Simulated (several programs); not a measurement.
# CsH (wurtzite) from semi-empirical methods to plane-wave DFT

Wurtzite CsH (no longer in that coordination), relaxed with r2SCAN in the unnamed code, was computed with several methods. It is hexagonal, P6_3/mmc (No. 194); a = 5.339 Å, c = 6.352 Å in the conventional setting, 39.21 Å³ an atom. Cs has 5 H at 3.08–3.18 Å; H has 5 Cs at 3.08–3.18 Å. The calculation is spin-unpolarised, and the structure need not be a phase that has been made.

```cif
data_structure
_symmetry_space_group_name_H-M 'P6_3/mmc'
_symmetry_Int_Tables_number 194
_cell_length_a 5.3394
_cell_length_b 5.3394
_cell_length_c 6.3516
_cell_angle_alpha 90.000
_cell_angle_beta 90.000
_cell_angle_gamma 120.000
_cell_volume 156.82
loop_
_atom_site_label
_atom_site_type_symbol
_atom_site_symmetry_multiplicity
_atom_site_Wyckoff_symbol
_atom_site_fract_x
_atom_site_fract_y
_atom_site_fract_z
_atom_site_occupancy
Cs1 Cs 2 d 0.33333 0.66667 0.75000 1
H1 H 2 c 0.33333 0.66667 0.25000 1
```

Gaps and times are for a single point on this cell; volume and bulk modulus come from each method's own relaxation or energy curve at fixed shape, which is too stiff where a cell has free coordinates or axes. Times are rough, from shared hosts (Arm Neoverse V1; Arm Neoverse V2), and each method has its own mesh and cell size. A double dagger marks a value from a curve with shape and coordinates held. PM6 (MOPAC), PM7 (MOPAC), GFN1-xTB (tblite), GFN2-xTB (tblite) treat a cluster of cells at its zone centre, which samples few k points: where these miss a band edge, the gap comes out too large for that reason alone. Gaps from k meshes are read at a limited set of points (mesh, symmetry points, PBE's band edges), so each method's own least gap may be somewhat smaller. xTB and the PM methods were fitted mostly to molecules, and can miss a solid's gap by electronvolts. Minimal bases can be far off for gaps. PBE/DZVP lies far from plane-wave PBE here, an effect of basis or sampling. Times of the plane-wave ladder aren't listed, since it ran on unlike processors and cards. GLLB-SC's gap includes the derivative discontinuity. G0W0 is at finite bands, cutoff and mesh. d marks a direct gap, i an indirect one (no mark: not told apart), a dash a value that wasn't computed or didn't pass its checks.

| method | kind | gap (eV) | own volume (Å³/atom) | bulk modulus (GPa) | atoms computed | processor time |
| --- | --- | --- | --- | --- | --- | --- |
| PBEsol | semilocal | – | 36.83 | – | 4 | – |
| PM7 (MOPAC) | semi-empirical | 8.12 | – | – | cluster | – |
| PM6 (MOPAC) | semi-empirical | 5.43 | – | – | cluster | – |
| GFN1-xTB (tblite) | tight binding | 4.17 | – | – | cluster | – |
| light PBE (260 eV and a coarse mesh) | light plane-wave | 2.93 i | – | – | 4 | 1.2 s |
| GFN2-xTB (tblite) | tight binding | 4.71 | – | – | cluster | – |
| LDA | semilocal | 2.65 i | – | – | 4 | – |
| PBE | semilocal | 2.94 i | 39.70 | 7‡ | 4 | – |
| r2SCAN | semilocal | 3.20 i | 39.21 | 8‡ | 4 | – |
| PBE/SZV (CP2K) | small basis | 2.43 i | – | – | 4 | – |
| PBE+SOC | semilocal | 2.92 i | – | – | 4 | – |
| PBE/DZVP (CP2K) | small basis | 2.02 i | 36.35‡ | 8‡ | 4 | – |
| GLLB-SC (GPAW) | model potential | 7.06 | – | – | 4 | – |
| G0W0@PBE (140 eV screening cutoff) | many-body | 4.74 | – | – | 4 | – |

Against r2SCAN (3.20 eV) and with closed or daggered gaps left aside, the nearest gap at the points sampled is that of PBE (-0.26 eV) and the farthest that of PM7 (MOPAC) (+4.92 eV). r2SCAN is only a yardstick of convenience: semilocal gaps usually lie below measured ones, which GLLB-SC and hybrids aim to mend.

Volumes against r2SCAN's: PBEsol -6.1 %, PBE +1.3 %.

Runs without a result: PBE/single zeta (GPAW) (single point, out of time).

Only the rows marked +SOC include spin-orbit coupling.
